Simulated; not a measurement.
# GaB5As6 and its competing phases

Level of theory: DFT PBE, scalar-relativistic, plane waves, PAW. All cells share a 420 eV cutoff and Γ-centred k meshes spaced at most about 0.3 Å⁻¹ (2π included). No spin polarisation.

Energies over the elements count from the elements' standard structures at the same level, with no fitted energy shifts.

These are static total energies at zero pressure. The reference form of As is held partly by dispersion forces, which this level lacks.

The competitors are the elements and 4 reference phases of this chemical system (from databases or known types: B6As, BAs, Ga3As, GaAs), relaxed at the same level; other known phases may be missing.

The candidate was reached from: Ga and B ordered on zinc blende sites.

```cif
data_structure
_symmetry_space_group_name_H-M 'P 1'
_symmetry_Int_Tables_number 1
_cell_length_a 3.4872
_cell_length_b 3.4872
_cell_length_c 15.0978
_cell_angle_alpha 90.000
_cell_angle_beta 90.000
_cell_angle_gamma 90.000
_cell_volume 183.60
loop_
_atom_site_label
_atom_site_type_symbol
_atom_site_fract_x
_atom_site_fract_y
_atom_site_fract_z
_atom_site_occupancy
Ga1 Ga 0.50000 0.50000 0.00000 1
B1 B 0.00000 0.00000 0.81504 1
B2 B 0.00000 0.00000 0.18496 1
B3 B 0.50000 0.50000 0.34263 1
B4 B 0.00000 0.00000 0.50000 1
B5 B 0.50000 0.50000 0.65737 1
As1 As 0.50000 0.00000 0.10740 1
As2 As 0.00000 0.50000 0.26392 1
As3 As 0.50000 0.00000 0.42133 1
As4 As 0.00000 0.50000 0.57867 1
As5 As 0.50000 0.00000 0.73608 1
As6 As 0.00000 0.50000 0.89260 1
```

Q: Is it stable, and against what?

A: Not stable. Its formation energy is 0.016 eV/atom. The lowest competing mixture at this composition is this:

| phase | space group | source | share of atoms | ΔE_f (eV/atom) |
| --- | --- | --- | --- | --- |
| As | - | element | 0.3472 | -0.0005 |
| B6As | R-3m (No. 166) | Materials Project | 0.4861 | -0.174 |
| GaAs | F-43m (No. 216) | COD | 0.1667 | -0.352 |

The lowest database cell of As (-0.0005) lies slightly below the reference, hence the non-zero entry.

The mixture lies at -0.143 eV/atom, and the candidate lies 159 meV/atom above it. The candidate matches no cell in the subsets of the Crystallography Open Database and the Materials Project at hand. It is metastable at best. Whether it is a true minimum wasn't tested by phonons.
